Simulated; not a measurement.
**A sheet of W2NCl2 under strain**

A free-standing layer, 5 atoms in a cell of 2.923 × 2.923 Å at 120° (terminated MXene, fcc type), 6.60 Å between its outer nuclei, built from a prototype, its stability not tested in these runs. The program: PBE+D3(BJ), PAW, 420 eV, 15×15×1 mesh. It is strained by x per cent equally along both axes, atoms relaxed; y is the tensile stress along x per length. The small cell can't ripple, as a free sheet would under compression.

| x (%) | y (N/m) | vacuum level over E_F (eV) |
| --- | --- | --- |
| -4.0 | -22.29 | 3.71 |
| -2.0 | -9.80 | 3.80 |
| 0.0 | 0.00 | 3.89 |
| 2.0 | 7.27 | 3.95 |
| 4.0 | 12.33 | 3.95 |
| 7.0 | ? | ? |

Task: Fit y = c1 x + c2 x² to the other rows, give the stiffness, and predict the missing row.

Result: Least squares on the rows shown. y = 4.3155 x − 0.31154 x². The stiffness C11 + C12 is 100 c1 = 432 N/m. At x = 7.0 the fit asked for gives 14.94 N/m. The run gave 14.77 N/m, so the fit is 0.17 N/m too high, a small miss on the scale of the series. The form still works here, 38 % of the fitted range beyond its end. The parabola turns at x = 6.9, between the two outer rows, which can neither show nor exclude a turn there.

In the withheld run the vacuum level lies 3.90 eV over E_F. Spin polarisation was left out, and a magnetic state may lie lower. Spin–orbit coupling is left out, which can shift energies with elements as heavy as these.

Wall-clock times with 5 atoms in the input, where recorded: PBE+D3(BJ) relaxation (5 runs), 67 to 94 s each; PBE+D3(BJ) cell relaxation, 2.7 min. They ran on one thread (processor not recorded). This isn't a like-for-like benchmark. The program was a development build.
